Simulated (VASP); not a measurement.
# GeH₂: constrained RPA: how the levels kept from screening move one pair's Coulomb integrals

GeH₂, molecule in box, 3 atoms in the cell. PBE, constrained RPA for the effective Coulomb interaction; PAW potentials Ge_d_GW, H_GW (PBE set).

Room added around the molecule (Å): 8; Target states: HOMO and LUMO; Empty bands asked for: 244; Cutoff of the response function (eV): 80.

## Input

INCAR.step1:
```
ENCUT = 420
PREC = Accurate
ISMEAR = -1
SIGMA = 0.02
LASPH = T
EDIFF = 1E-7
GGA = PE
ALGO = Normal
NELM = 150
LWAVE = T
LCHARG = F
```

INCAR.step2, as INCAR.step1 but for:
```
- NELM = 150
+ NELM = 40
+ NELMIN = 12
+ NBANDS = 252
+ LOPTICS = T
```

INCAR.step3:
```
ENCUT = 420
PREC = Accurate
ISMEAR = -1
SIGMA = 0.02
LASPH = T
GGA = PE
ALGO = CRPA
NBANDS = 252
ENCUTGW = 80
PRECFOCK = Fast
LOCALIZED_BASIS = BLOCH
LWAVE = F
LCHARG = F
NTARGET_STATES = 8 9
```

INCAR.step4, as INCAR.step3 but for:
```
+ NCRPA_BANDS = 8 9
```

INCAR.step5 to INCAR.step6 change the same tag again: NCRPA_BANDS = 7 8 9 10, 6 7 8 9 10 11.

KPOINTS:
```
k-points
0
Gamma
  1 1 1
```

POSCAR:
```
GeH2
1.0
    9.3500000000      0.0000000000      0.0000000000
    0.0000000000      9.8900000000      0.0000000000
    0.0000000000      0.0000000000      8.7700000000
Ge H
1 2
Direct
    0.4276417100      0.5614408500      0.4559464100
    0.5723582900      0.5956673400      0.5440535900
    0.4658449200      0.4043326600      0.4580444700
```

Commands (each step's output is kept before the next begins):
```
cat potpaw_PBE.64/Ge_d_GW/POTCAR potpaw_PBE.64/H_GW/POTCAR > POTCAR
cp INCAR.step1 INCAR
mpirun -np 4 vasp_std > vasp.out
cp INCAR.step2 INCAR
mpirun -np 4 vasp_std > vasp.out
cp INCAR.step3 INCAR
mpirun -np 4 vasp_std > vasp.out
rm WFULL*.tmp
cp INCAR.step4 INCAR
mpirun -np 4 vasp_std > vasp.out
rm WFULL*.tmp
cp INCAR.step5 INCAR
mpirun -np 4 vasp_std > vasp.out
rm WFULL*.tmp
cp INCAR.step6 INCAR
mpirun -np 4 vasp_std > vasp.out
```

## Result

- Smallest screened Coulomb mean in the table (eV): 7.63
- Largest (eV): 7.80

The same integrals with different levels kept from screening:

| Transitions left out of the screening | Number of target states | Screened Coulomb mean (eV) | Screened exchange between states (eV) | Bare exchange between states (eV) |
|---|---|---|---|---|
| nothing | 2 | 7.63 | 0.25 | 0.71 |
| HOMO and LUMO (bands 8 to 9) | 2 | 7.64 | 0.47 | 0.71 |
| HOMO-1 to LUMO+1 (bands 7 to 10) | 2 | 7.69 | 0.47 | 0.71 |
| HOMO-2 to LUMO+2 (bands 6 to 11) | 2 | 7.80 | 0.52 | 0.71 |

Target levels:

| Band | Energy (eV) | Occupation |
|---|---|---|
| 8 | -5.70 | 1.00 |
| 9 | -3.69 | 0.00 |

VASP 6.6.1 took 163 s on 4 cores (AMD EPYC 7R13 (Zen 3)), a shared host.
